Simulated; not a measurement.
Structure relaxation of Ti₂Co

Computed with DFT PBE, scalar-relativistic, plane waves, PAW. Cutoff 420 eV, Γ-centred k mesh, Gaussian smearing, no spin polarisation in the final step.

Ti₂Co was placed on the sites of a reported ThCu2 cell (P6/mmm, No. 191), with Co in place of Th, Ti in place of Cu, at a guessed volume.

```xyz
3
Lattice="3.8020 0.0000 0.0000 -1.9010 3.2927 0.0000 0.0000 0.0000 3.0016" Properties=species:S:1:pos:R:3 pbc="T T T"
Ti    0.0000    2.1951    1.5008
Ti    1.9010    1.0976    1.5008
Co    0.0000    0.0000    0.0000
```

Cell and atoms relax at zero pressure; the relaxation can't lower the symmetry of the start. After a coarse first stage the cell is made exact in the group found at 0.06 Å.

Energies over the elements count from the elements' standard structures at the same level, with no empirical corrections.

Task: Which crystal results?

Result: It keeps P6/mmm (No. 191), but not the shape of the type it started on. Conventional cell: a = 4.321 Å, c = 2.583 Å. Ti is coordinated by 5 Ti at 2.49–2.58 Å and 6 Co at 2.81 Å; Co is coordinated by 2 Co at 2.58 Å and 12 Ti at 2.81 Å.

```cif
data_structure
_symmetry_space_group_name_H-M 'P6/mmm'
_symmetry_Int_Tables_number 191
_cell_length_a 4.3209
_cell_length_b 4.3209
_cell_length_c 2.5827
_cell_angle_alpha 90.000
_cell_angle_beta 90.000
_cell_angle_gamma 120.000
_cell_volume 41.76
loop_
_atom_site_label
_atom_site_type_symbol
_atom_site_symmetry_multiplicity
_atom_site_Wyckoff_symbol
_atom_site_fract_x
_atom_site_fract_y
_atom_site_fract_z
_atom_site_occupancy
Ti1 Ti 2 d 0.33333 0.66667 0.50000 1
Co1 Co 1 a 0.00000 0.00000 0.00000 1
```

Task: What are its volume, energy, density and gap?

Result: The volume per atom is 13.92 Å³ and the density is 6.15 g/cm³. The energy over the elements is 0.10 eV/atom and the gap on the 12×12×18 mesh is 0 eV (a metal).

The final run used a 12×12×18 mesh on its 3-atom cell and 0.10 eV smearing. The k mesh leaves about 4 meV/atom of noise in metals. A structure relaxed within its symmetry needn't be a true minimum. The steps took about 2.7 core-minutes in all.